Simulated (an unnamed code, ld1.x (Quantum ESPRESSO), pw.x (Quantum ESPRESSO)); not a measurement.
# What a changed setting does to a pw.x run (fcc H)

Potential: norm-conserving RRKJ (Kleinman–Bylander form), ld1.x (Quantum ESPRESSO) 7.5, LDA (PW92); core none, reference 1s1; waves: 2p channel at 0.2 Ry: rc 1.40 bohr; 1s (bound): rc 1.35 bohr; local part: the s channel; core correction: none.

The reference run (k-mesh 18³, cutoffs 40/160 Ry, Fermi–Dirac 0.01 Ry, mixing_beta 0.4, conv_thr 1e-9, no spin) gives 0.85 GPa at 2.915 Å³/atom, where all-electron LAPW gives -0.13 GPa. This run, with its own iteration cap, changes input_dft to pbee, a wrong or extreme entry chosen on purpose.

```
&control
  calculation='scf', prefix='x', pseudo_dir='./', outdir='./tmp', tstress=.true., disk_io='none'
/
&system
  ibrav=0, nat=1, ntyp=1, ecutwfc=40, ecutrho=160, nbnd=7,
  occupations='smearing', smearing='fd', degauss=0.01, input_dft='pbee'
/
&electrons
  conv_thr=1e-09, mixing_beta=0.4, electron_maxstep=70
/
ATOMIC_SPECIES
H 1.0 H.UPF
CELL_PARAMETERS angstrom
  0.00000000 1.13379931 1.13379931
  1.13379931 0.00000000 1.13379931
  1.13379931 1.13379931 0.00000000
ATOMIC_POSITIONS crystal
H 0.0000 0.0000 0.0000
K_POINTS automatic
18 18 18 0 0 0
```

```bash
pw.x < H.scf.in > H.scf.out
```

Question: How does the run end?

Answer: It converges in 4 iterations; the free energy moves by +8.97 eV/atom and the pressure by +138.83 GPa. The name is a misspelling that pw.x reads only in part, so most of exchange and correlation is missing and the result is not meaningful.

```
Exchange-correlation= PBEE
     Message from routine setup:
     using ibrav=0 with symmetry is DISCOURAGED, use correct ibrav instead
     lattice parameter (alat)  =       3.0301  a.u.
     unit-cell volume          =      19.6714 (a.u.)^3
     number of electrons       =         1.00
     number of Kohn-Sham states=            7
     kinetic-energy cutoff     =      40.0000  Ry
     charge density cutoff     =     160.0000  Ry
     scf convergence threshold =      1.0E-09
     Exchange-correlation= PBEE
     number of k points=   195  Fermi-Dirac smearing, width (Ry)=  0.0100
     iteration #  1     ecut=    40.00 Ry     beta= 0.40
     total energy              =      -0.41095965 Ry
     estimated scf accuracy    <       0.00010447 Ry
     iteration #  2     ecut=    40.00 Ry     beta= 0.40
     total energy              =      -0.41094012 Ry
     estimated scf accuracy    <       0.00003340 Ry
     iteration #  3     ecut=    40.00 Ry     beta= 0.40
     total energy              =      -0.41094177 Ry
     estimated scf accuracy    <          9.2E-09 Ry
     iteration #  4     ecut=    40.00 Ry     beta= 0.40
     the Fermi energy is    15.8680 ev
!    total energy              =      -0.41094178 Ry
     estimated scf accuracy    <          2.8E-12 Ry
     smearing contrib. (-TS)   =      -0.00044410 Ry
     The total energy is F=E-TS. E is the sum of the following terms:
     one-electron contribution =       0.64891424 Ry
     hartree contribution      =       0.01254356 Ry
     xc contribution           =      -0.00201090 Ry
     ewald contribution        =      -1.06994458 Ry
     convergence has been achieved in   4 iterations
          total   stress  (Ry/bohr**3)                   (kbar)     P=     1396.85
     Message from routine punch:
     Nothing written, as per user request (disk_io='none')
```

The run took about 1.1 s on one core of a shared host (Neoverse-V1, 64 threads, 495 GiB, load 34).
